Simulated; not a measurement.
# CuF: a single-point run

The task is a single-point run on CuF. The structure is shown as the input types it. The cell is built on a prototype (CsCl type) and needn't be the phase found in nature.

Computed with an electronic-structure code (density functional or hybrid calculation with the settings of its input, plane waves, unless a step's input says otherwise).

7 further runs of the same task are left out: 4 for a known fault of the program, 3 that didn't finish.

## 1. The system as given

It takes space group Pm-3m (No. 221, cubic). Conventional cell: a = 2.738 Å, b = 2.738 Å, c = 2.738 Å, α = 90.00°, β = 90.00°, γ = 90.00°. Cu (site symmetry m-3m) has 8 F at 2.37 Å as nearest neighbours. Around F (site symmetry m-3m) lie 8 Cu at 2.37 Å.

As a file:

```
CELL_PARAMETERS angstrom
2.73846 0.00000 0.00000
0.00000 2.73846 0.00000
0.00000 0.00000 2.73846
ATOMIC_POSITIONS crystal
Cu 0.00000 0.00000 0.00000
F 0.50000 0.50000 0.50000
```

## 2. The run

input.yaml reads:

```yaml
crystal:
  lattice:
    - [2.7384616615, 0.0, 0.0]
    - [0.0, 2.7384616615, 0.0]
    - [0.0, 0.0, 2.7384616615]
  atoms:
    - { symbol: Cu, position: [0.0, 0.0, 0.0] }
    - { symbol: F, position: [0.5, 0.5, 0.5] }
kpoints:
  mp_grid: { grid: [6, 6, 6] }
hamiltonian:
  xc: pbe
scf:
  occupations: { method: gaussian, width: 4 }
  n_extra_bands: 4
output:
  forces: true
  stress: true
  eigenvalues: true
```

Run with:

```
dft run input.yaml --threads 4 --pin off --max-ram 3686MiB --backend cpu --events-out ev --progress --plain --runs-dir out
```

**Question.** How will this run end, and is anything wrong with its input?

The run converged and reported no error. It gives a pressure of 29 GPa, which is large; a structure far from rest gives such values too, whatever the setting.

The suspect setting: scf.occupations.width is 4. A smearing this wide moves electrons out of filled levels into empty ones.

To check: set scf.occupations.width to 0.001.

Time and hardware: of two timed runs behind this (inputs of 2 atoms), the shorter needed 1.8 s of wall time and the longer 2 s, on 4 threads (processor not recorded). The program was a development build.
